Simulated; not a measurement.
Computed with DFT PBE, scalar-relativistic, plane waves, PAW. The final run on the 8-atom cell used 420 eV, a Γ-centred 10×10×4 mesh, 0.02 eV smearing and no spin polarisation.

Formation energies are uncorrected and count from the elements' standard states at the same level.

Task: Suggest a trial structure for a tetragonal narrow-gap semiconductor that holds B and 2 more elements, with a gap near 0.4 eV, a formation energy near −0.13 eV/atom and a density near 5.14 g/cm³, in a cell of 8 atoms.

Result: Ga3BAs4, space group P-4m2 (No. 115). Ga on a site of symmetry 2mm is surrounded by 4 As at 2.44–2.45 Å; Ga on a site of symmetry -4m2 has 4 As at 2.44 Å; B is surrounded by 4 As at 2.24 Å; As on its first site has 2 B at 2.24 Å and 2 Ga at 2.45 Å; 1 more site not described.

Space group P-4m2 (No. 115). a = 3.870 Å, b = 3.870 Å, c = 11.220 Å, α = 90.00°, β = 90.00°, γ = 90.00°
| atom | site | symmetry | x | y | z |
| --- | --- | --- | --- | --- | --- |
| Ga | 2e | 2mm. | 0.0000 | 0.0000 | 0.7656 |
| Ga | 1c | -4m2 | 0.5000 | 0.5000 | 0.5000 |
| B | 1b | -4m2 | 0.5000 | 0.5000 | 0.0000 |
| As | 2g | 2mm. | 0.5000 | 0.0000 | 0.1001 |
| As | 2g | 2mm. | 0.0000 | 0.5000 | 0.3670 |

| Item | Value |
| --- | --- |
| Volume per atom | 21.01 Å³ |
| Density | 5.14 g/cm³ |
| Formation energy | −0.133 eV/atom |
| Gap on the 10×10×4 mesh of the 8-atom cell | 0.36 eV |

The structure comes from a generated guess, relaxed at this level; another structure or a mixture of phases may lie lower. Other answers may fit too; this one was computed.

Kohn–Sham gaps at this level usually fall short of measured ones. The reference form of As is held partly by dispersion forces, which this level lacks. Small gaps are read on the mesh alone, and bands can cross between its points. Symmetry constrained the relaxation, so the result can be a saddle point. Another cell of Ga3BAs4 relaxed alike, in P-43m, lies 23 meV/atom lower, so this cell isn't the stable form at this level.

Wall-clock times with 8 atoms in the input, where recorded: PBE single point, 4.9 s; PBE cell relaxation (3 runs), 28 s to 2.6 min each. They ran on one thread of Intel Xeon 6975P-C (Granite Rapids). Launch command: `dft run input.yaml --threads 1 --pin off --max-ram 2560MiB --backend cpu --events-out ev --progress --plain --runs-dir out`. Each time covers all that its run computed. The hosts were shared with other jobs. The program was a development build.
